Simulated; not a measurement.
Computed with an electronic-structure code, DFT PBE, scalar-relativistic, plane waves, PAW. Settings: cutoff 420 eV, Γ-centred meshes spaced at most about 0.3 Å⁻¹, and about 0.25 Å⁻¹ or finer for metals (2π included), Gaussian smearing. Spin is collinear in cells that carry moments; the others ran without spin or lost their moments.

These are static total energies at zero pressure.

Compare these two cells of TiInSe3, each relaxed at this level.

A. (no moments)

```xyz
5
Lattice="5.0240 0.0000 0.0000 0.0000 5.0240 0.0000 0.0000 0.0000 5.0240" Properties=species:S:1:pos:R:3 pbc="T T T"
Ti    2.5120    2.5120    2.5120
In    0.0000    0.0000    0.0000
Se    0.0000    2.5120    2.5120
Se    2.5120    2.5120    0.0000
Se    2.5120    0.0000    2.5120
```

B. (parallel moments up to 0.9 μB)

```xyz
5
Lattice="4.2184 0.0000 0.0000 -2.1092 3.6533 0.0000 0.0000 0.0000 8.6453" Properties=species:S:1:pos:R:3 pbc="T T T"
Ti    0.0000    0.0000    0.0000
In    2.1092    1.2178    4.3227
Se    0.0000    2.4355    7.1832
Se    0.0000    2.4355    1.4621
Se    0.0000    0.0000    4.3227
```

Question: Which would you expect to be lower, and how large is the difference?

Answer: A is lower, by 0.32 eV/atom. A has the cubic perovskite type, space group Pm-3m (No. 221), 25.4 Å³/atom and no gap on its mesh; B has space group P-6m2 (No. 187), 26.6 Å³/atom and no gap. Counting Se atoms around In and Ti (those within 1.25 times the shortest such distance or 1.15 times the sum of covalent radii; the shortest distance is added where it is long for a bond), A has Ti 6, In 12 from 3.6 Å and B has Ti 6, In 3. Their magnetic states differ too. In A, Ti is surrounded by 6 Se at 2.51 Å; In is surrounded by 12 Se at 3.55 Å; Se is surrounded by 2 Ti at 2.51 Å, 4 In at 3.55 Å and 8 Se at 3.55 Å. In B, around Ti lie 6 Se at 2.84 Å; In is surrounded by 3 Se at 2.44 Å; Se on a site of symmetry 3m is surrounded by 3 Ti at 2.84 Å and 1 Se at 2.92 Å; 1 more site not described. Both come from invented guesses.

Weakly bound directions are ill-defined at this level, which has no dispersion term (P-6m2), and this can change margins and order among such cells. In Pm-3m an odd number of electrons in the primitive cell allows no gap without spin; a larger cell or a magnetic state could open one. The magnetic state reached may not be the lowest. Cells relaxed within their symmetry can be saddle points. Some types were kept out of the candidates beforehand, so the set may lack a known form.
